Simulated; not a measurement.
LaAs: elastic constants from stress and strain

```xyz
2
Lattice="0.0000 3.4030 3.4030 3.4030 0.0000 3.4030 3.4030 3.4030 0.0000" Properties=species:S:1:pos:R:3 pbc="T T T"
La    0.0000    0.0000    0.0000
As    1.7015    1.7015    1.7015
```

Atoms are numbered in the order listed.

The cell was built from the zincblende type and relaxed in the same program, and has space group F-43m; it needn't be a known or the stable phase.

No spin–orbit coupling, which matters for the heavy atoms here.

All numbers below come from an electronic-structure code, DFT, PBE, all-electron LAPW, scalar-relativistic.

Numerical set-up: a Γ-centred 10×10×10 k mesh, Fermi–Dirac smearing of 0.03 eV, basis error target 0.5 meV/atom, no spin polarisation.

The unstrained cell is at 0.05 GPa. Large strains and very small stresses are left out. Each strain is applied once, with fractional coordinates held (clamped ions), and σ below is the change of stress, positive in tension. One finite strain gives stress–strain coefficients at this pressure with an error of the order of the strain times third-order constants, a few per cent for each per cent of strain.

Task: Estimate the stiffness probed by this change, and the stress that it gives: x and y strained by +2 %, z held.

Result: σxx = 1.58 GPa, σzz = 1.48 GPa and εxx = εyy = 0.0200, so C12 = σzz/(2εxx) = 37 GPa and C11 + C12 = σxx/εxx = 79 GPa.

Task: With equal xy, yz and zx engineering shear strains of -1.5 %, the run gives σxy = -0.43 GPa and γxy = 2εxy = -0.0150. Which stiffness follows?

Result: C44 (clamped ions) = σxy/γxy = 28 GPa.

Task: What do those two numbers (x and y strained by +2 %, z held) give for C11, and is the cell stable to tetragonal shear?

Result: C11 = 79 − 37 = 42 GPa and C11 − C12 = 5 GPa: too near zero for one strain to settle the sign.

Run times: 3 timed runs behind this (inputs of 2 atoms) took 33 to 45 s of wall time each, on one thread of AMD EPYC 9B14 (Zen 4) or Arm Neoverse V2. Launch command: `dft run input.yaml --threads 1 --pin off --max-ram 2048MiB --backend cpu --events-out ev --progress --plain --runs-dir out`. The hosts were shared, and the program was a development build.
